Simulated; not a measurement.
Computed with an electronic-structure code, DFT PBE, scalar-relativistic, plane waves, PAW. Settings: cutoff 420 eV, Γ-centred meshes spaced at most about 0.3 Å⁻¹, and about 0.25 Å⁻¹ or finer for metals (2π included), Gaussian smearing. No spin polarisation.

All energies are static (0 K, no zero-point motion).

Compare these two cells of B2Ru3, each relaxed at this level.

1. Space group P-3m1 (No. 164), trigonal, a = 2.914 Å, c = 7.541 Å. B is surrounded by 6 Ru at 2.12–2.20 Å; around Ru on a site of symmetry 3m lie 3 B at 2.12 Å; around Ru on a site of symmetry -3m lie 6 B at 2.20 Å.

2. Space group Immm (No. 71), orthorhombic, a = 2.898 Å, b = 5.006 Å, c = 7.512 Å. B is surrounded by 1 B at 1.81 Å and 6 Ru at 2.16–2.19 Å; Ru on a site of symmetry mmm is surrounded by 4 B at 2.16 Å; Ru on a site of symmetry mm2 has 4 B at 2.19 Å.

Question: Which is lower in energy, and by how much?

Answer: Cell 2 is lower, by 105 meV/atom. Cell 1 has space group P-3m1 (No. 164), 11.1 Å³/atom and no gap on its mesh; cell 2 has space group Immm (No. 71), 10.9 Å³/atom and no gap. Counting B atoms around Ru (those within 1.25 times the shortest such distance or 1.15 times the sum of covalent radii, 1.27 where that leaves under three; a slash parts the counts of unlike sites), cell 1 has Ru 3/6 and cell 2 has Ru 4. Cell 2 holds B–B pairs (shortest 1.81 Å); in cell 1 the shortest B–B distance is 2.91 Å. Both come from invented guesses. Shaken at random and relaxed again, cell 1 came back. The lowest form computed isn't among them: it has space group P6_3/mmc (No. 194), 11.0 Å³/atom and lies 124 meV/atom below the best shown.

Cells without such a test can be saddle points. Some candidate types were left out of the draw beforehand, so a known form may be missing.
